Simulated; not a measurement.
# InGa3N4: rattling a relaxed structure

The cell was found from a structure generator's guess, not taken from experiment.

These are results of DFT PBE, scalar-relativistic, plane waves, PAW, not measurements. Cutoff 420 eV; k points 6×6×6 on the computed 8-atom cell (Γ-centred); Gaussian smearing, width 0.02 eV; no spin polarisation.

The cell below (8 atoms, space group P-43m (No. 215)) is relaxed within its symmetry.

```
In Ga N
1.0
     4.67336    0.00000    0.00000
     0.00000    4.67336    0.00000
     0.00000    0.00000    4.67336
In Ga N
1 3 4
Direct
  0.50000 0.50000 0.50000
  0.50000 0.00000 0.00000
  0.00000 0.00000 0.50000
  0.00000 0.50000 0.00000
  0.76415 0.23585 0.76415
  0.76415 0.76415 0.23585
  0.23585 0.23585 0.23585
  0.23585 0.76415 0.76415
```

For the test it was strained at random (σ = 1.5 % a component), the atoms were moved at random (σ = 0.15 Å), and all was relaxed again on a coarse 4×4×4 mesh (in the run’s order of axes) with 0.10 eV smearing, with no symmetry imposed.

Task: What happens?

Result: It returns, within 1 meV/atom of the unmoved cell on that mesh and with the same symmetry when read at 0.1 Å (Cmm2 at 0.01 Å, so small strains and shifts remain). No instability shows in this cell; modes of other wave vectors, which need another repeat, aren't tested.

Wall-clock times with 8 atoms in the input, where recorded: PBE single point, 1.2 s; PBE cell relaxation (2 runs), 5.3 to 27 s each. They ran on 4 threads of Arm Neoverse V1. Launch command: `dft run input.yaml --threads 4 --pin off --max-ram 8192MiB --backend cpu --events-out ev --progress --plain --runs-dir out`. Each time covers all that its run computed. The hosts were shared, and the program was a development build.
